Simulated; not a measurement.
**Calculated with an electronic-structure code: RbPbCl₃, relaxation**

Launch command:

```bash
dft run input.yaml --threads 2 --pin off --max-ram 3584MiB --backend cpu --events-out ev --progress --plain --runs-dir out
```

Input:

```yaml
crystal:
  lattice:
    - [5.570046, 0.0, 0.0]
    - [0.0, 5.570046, 0.0]
    - [0.0, 0.0, 5.570046]
  atoms:
    - { symbol: Cl, position: [0.0, 0.5, 0.5] }
    - { symbol: Cl, position: [0.5, 0.0, 0.5] }
    - { symbol: Cl, position: [0.5, 0.5, 0.0] }
    - { symbol: Pb, position: [0.5, 0.5, 0.5] }
    - { symbol: Rb, position: [0.0, 0.0, 0.0] }
  symmetry: { tolerance: 0.0003 }
kpoints:
  mp_grid: { grid: [5, 5, 5], shift: [0, 0, 0] }
magnetization:
  spin_polarized: false
scf:
  occupations: { method: fermi_dirac }
  lower_state_search: "off"
hamiltonian:
  pseudopotentials: { kind: paw }
  xc: r2scan
basis:
  ecutwfc: 500
  fft_grid_basis: typed
relax:
  max_steps: 60
  cell: { p_target: 5.0 }
  f_tol: 0.03
output:
  forces: true
  stress: true
  eigenvalues: true
  bader: true
  populations: true
  elf: true
  write_potential: true
  volumetric_format: npy
  dos:
    e_range: [-12, 8]
    de: 0.05
    projected: { site_lists: { Cl: [Cl], Pb: [Pb], Rb: [Rb] } }
checkpoint:
  read: saved_state
```

Origin of the cell: a known structure type with other elements, at an estimated volume, so it need not be a known compound.

The smearing width isn't typed, so it takes its default of 0.1 eV.

The saved state is a converged single point of the same cell.

Steps («new basis» is an SCF on plane waves selected anew at the same cell):

| step | ΔH (meV/atom) | max force component (eV/Å) | P (GPa) | volume (Å³) | SCF iterations | step was |
| --- | --- | --- | --- | --- | --- | --- |
| 1 | 0.0 | 0.000 | 1.18 | 172.81 | 5 | accepted |
| 2 | -44.0 | 0.000 | 4.80 | 156.62 | 6 | accepted |
| 3 | -44.1 | 0.000 | 5.03 | 155.80 | 4 | accepted |
| 4 | -43.8 | 0.000 | 5.03 | 155.80 | 5 | new basis |

Step 1, with forces in eV/Å:

```xyz
5
Lattice="5.570 0.000 0.000 0.000 5.570 0.000 0.000 0.000 5.570" Properties=species:S:1:pos:R:3:forces:R:3 pbc="T T T" step=1
Cl    0.000    2.785    2.785    0.000    0.000    0.000
Cl    2.785    0.000    2.785    0.000    0.000    0.000
Cl    2.785    2.785    0.000    0.000    0.000    0.000
Pb    2.785    2.785    2.785    0.000    0.000    0.000
Rb    0.000    0.000    0.000    0.000    0.000    0.000
```

Step 2, with forces in eV/Å:

```xyz
5
Lattice="5.390 0.000 0.000 0.000 5.390 0.000 0.000 0.000 5.390" Properties=species:S:1:pos:R:3:forces:R:3 pbc="T T T" step=2
Cl    0.000    2.695    2.695    0.000    0.000    0.000
Cl    2.695    0.000    2.695    0.000    0.000    0.000
Cl    2.695    2.695    0.000    0.000    0.000    0.000
Pb    2.695    2.695    2.695    0.000    0.000    0.000
Rb    0.000    0.000    0.000    0.000    0.000    0.000
```

Step 4, with forces in eV/Å:

```xyz
5
Lattice="5.381 0.000 0.000 0.000 5.381 0.000 0.000 0.000 5.381" Properties=species:S:1:pos:R:3:forces:R:3 pbc="T T T" step=4
Cl    0.000    2.690    2.690    0.000    0.000    0.000
Cl    2.690    0.000    2.690    0.000    0.000    0.000
Cl    2.690    2.690    0.000    0.000    0.000    0.000
Pb    2.690    2.690    2.690    0.000    0.000    0.000
Rb    0.000    0.000    0.000    0.000    0.000    0.000
```

```
Enthalpy lowered by     : 43.8 meV/atom
Volume change           : -9.84 %
Final pressure          : 5.03 GPa
Relaxation steps listed : 4
Gap on the mesh         : 2.97 eV
```

Caveats: no spin-orbit coupling, though heavy elements are present; the relaxation held the start's symmetry, so the end may be a saddle point.

Time: 39 s on 2 threads of Arm Neoverse V1, on a shared host, peak memory 0.84 GiB, from a saved density.
